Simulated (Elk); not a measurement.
## An alchemical path at a fixed count of electrons

Fractional nuclear charges stand for the mean of neighbouring elements (the virtual-crystal approximation); no such atom exists.

The cell is held:

```
cell (Å)
  0.0000 3.1072 3.1072
  3.1072 0.0000 3.1072
  3.1072 3.1072 0.0000
atom  nuclear charge  fractional position
  1  50.00  0.0000 0.0000 0.0000
  2  50.00  0.2500 0.2500 0.2500
```

This is a prototype cell at a chosen volume, and whether it is the ground state is a separate question.

Level of theory: DFT with PBE, scalar-relativistic, in Elk 11.2.3 (with local patches); a Γ-centred 8×8×8 k mesh, Fermi–Dirac smearing of 0.027 eV, R·Kmax = 7.5, lmax = 8, sphere radii Sn 2.40 bohr, no spin polarisation. all-electron APW+lo with Dirac cores.

Spin–orbit coupling is left out of the bands (the Dirac cores keep it), which matters for the heavy atoms. The Elk basis is close to the shipped one, so empty levels can be off by a tenth of an eV or more.

Atoms 1, 2 change charge, one up and one down. A fractional atom takes the basis of the next heavier element. N(EF) comes from the interpolated density of states, gaps from the mesh and a band path.

```csv
charges,gap (eV),"N(EF), interpolated DOS (states/eV/atom)","sphere electrons − Z, atom 1",interstitial electrons
"47.00 (Ag), 53.00 (I)",1.33,0,?,4.082
"48.00 (Cd), 52.00 (Te)",1.14,0,-1.690,4.213
50.00 (Sn),0.19,0,-2.196,4.392
```

**Question.** Give the missing entry: row "47.00 (Ag), 53.00 (I)", column "sphere electrons − Z, atom 1".

**Answer.** -1.441.

**Question.** Where do the band edges lie along the series?

**Answer.** 47.00 (Ag), 53.00 (I): Γ → Γ, smallest direct gap on the path 1.33 eV; 48.00 (Cd), 52.00 (Te): Γ → Γ, smallest direct gap on the path 1.14 eV; 50.00 (Sn): Γ → L, smallest direct gap on the path 0.21 eV.

Timing: 3 timed runs behind this (inputs of 2 atoms) needed 17 to 26 s of wall time each, on one thread of Intel Xeon 6975P-C (Granite Rapids). Launch command: `OMP_NUM_THREADS=1 elk`. The hosts were shared with other jobs.
